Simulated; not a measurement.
**CrI2 (Cmc2_1): equation of state**

One table from this session's results is given with a row withheld; the runs are named, their logs left out.

Program: an electronic-structure code. Level of theory: DFT PBE, scalar-relativistic, plane waves, PAW. These are calculated values, not measurements.

The runs add the D3(BJ) dispersion term to the functional named. Spin polarisation is switched off on purpose; where the compound carries moments, volume, stiffness and gap are then not the real material's.

### The starting structure

Symmetry: Cmc2_1, No. 36, orthorhombic system. Conventional cell: a = 3.672 Å, b = 6.751 Å, c = 12.832 Å, α = 90.00°, β = 90.00°, γ = 90.00°. I (site symmetry m) has 3 Cr at 2.67 to 2.68 Å as nearest neighbours. I (site symmetry m) is surrounded by 3 Cr at 2.68 Å. Cr (site symmetry m) has 6 I at 2.67 to 2.68 Å as nearest neighbours.

As a file:

```
CELL_PARAMETERS angstrom
1.83590 -3.37527 0.00000
1.83590 3.37527 0.00000
0.00000 0.00000 12.83239
ATOMIC_POSITIONS crystal
I 0.83624 0.16376 0.37928
I 0.16376 0.83624 0.87928
I 0.48253 0.51747 0.62073
I 0.51747 0.48253 0.12073
Cr 0.15919 0.84081 0.49973
Cr 0.84081 0.15919 0.99973
```

An earlier run at PBE left this cell at 26.506 Å³/atom and 0.02 GPa (10×10×4 mesh).

Volume factors to run: 0.980, 1.020, 0.960, 1.040.

The first run:

input.yaml reads:

```yaml
crystal:
  lattice:
    - [1.8235779814, -3.3526158972, 0.0]
    - [1.8235779814, 3.3526158972, 0.0]
    - [0.0, 0.0, 12.7462636835]
  atoms:
    - { symbol: I, position: [0.8362366664, 0.1637633336, 0.379279] }
    - { symbol: I, position: [0.1637633336, 0.8362366664, 0.879279] }
    - { symbol: I, position: [0.4825316479, 0.5174683521, 0.6207308561] }
    - { symbol: I, position: [0.5174683521, 0.4825316479, 0.1207308561] }
    - { symbol: Cr, position: [0.1591926944, 0.8408073056, 0.499730144] }
    - { symbol: Cr, position: [0.8408073056, 0.1591926944, 0.999730144] }
basis:
  ecutwfc: 420
  ecutrho_ratio: 4
kpoints:
  mp_grid: { grid: [10, 10, 4] }
hamiltonian:
  xc: pbe
  dispersion: d3bj
scf:
  occupations: { method: gaussian, width: 0.05 }
output:
  forces: true
  stress: true
  eigenvalues: true
relax:
  f_tol: 0.01
  max_steps: 40
  cell: { stress_tol: 0.1, fix: [volume] }
```

The run is started by

```sh
> dft run input.yaml --threads 2 --pin off --max-ram 5120MiB --backend cpu --events-out ev --progress --plain --runs-dir out
```

Steps of the session up to this table: Scaling the volume by 0.980; Scaling the volume by 1.020; Scaling the volume by 0.960; At 1.040 of the relaxed volume.

One table of the session follows, with a row left open; its other results are not shown here.

It belongs to the step «Energy and pressure against volume». 

| volume (Å³/atom) | energy (meV/atom) | pressure (GPa) |
| --- | --- | --- |
| 25.446 | 4.10 | 1.37 |
| 25.976 | ? | ? |
| 26.506 | 0.00 | 0.02 |
| 27.036 | 0.92 | -0.52 |
| 27.566 | 3.35 | -0.94 |

**Question.** Estimate the row for volume (Å³/atom) = 25.976.

Worked estimate for «energy (meV/atom)». A straight line through the neighbours (25.446, 4.10) and (26.506, 0.00) gives 4.10 + (0.00 − 4.10) × (25.976 − 25.446) / (26.506 − 25.446) = 2.05; a parabola fitted to 3 rows on both sides gives 1.06.

As computed: energy (meV/atom): 0.95; pressure (GPa): 0.61. In «energy (meV/atom)» the line misses by +1.10 and the parabola by +0.11.

To keep in mind: Warnings in the runs' records: dispersion switch in reach.

Cost: 5 of the runs behind this (inputs of 6 atoms) needed 3.8 to 6.1 min of wall time each (median 4.2 min), on 2 threads of Arm Neoverse V1. The hosts were shared with other jobs. The program was a development build.
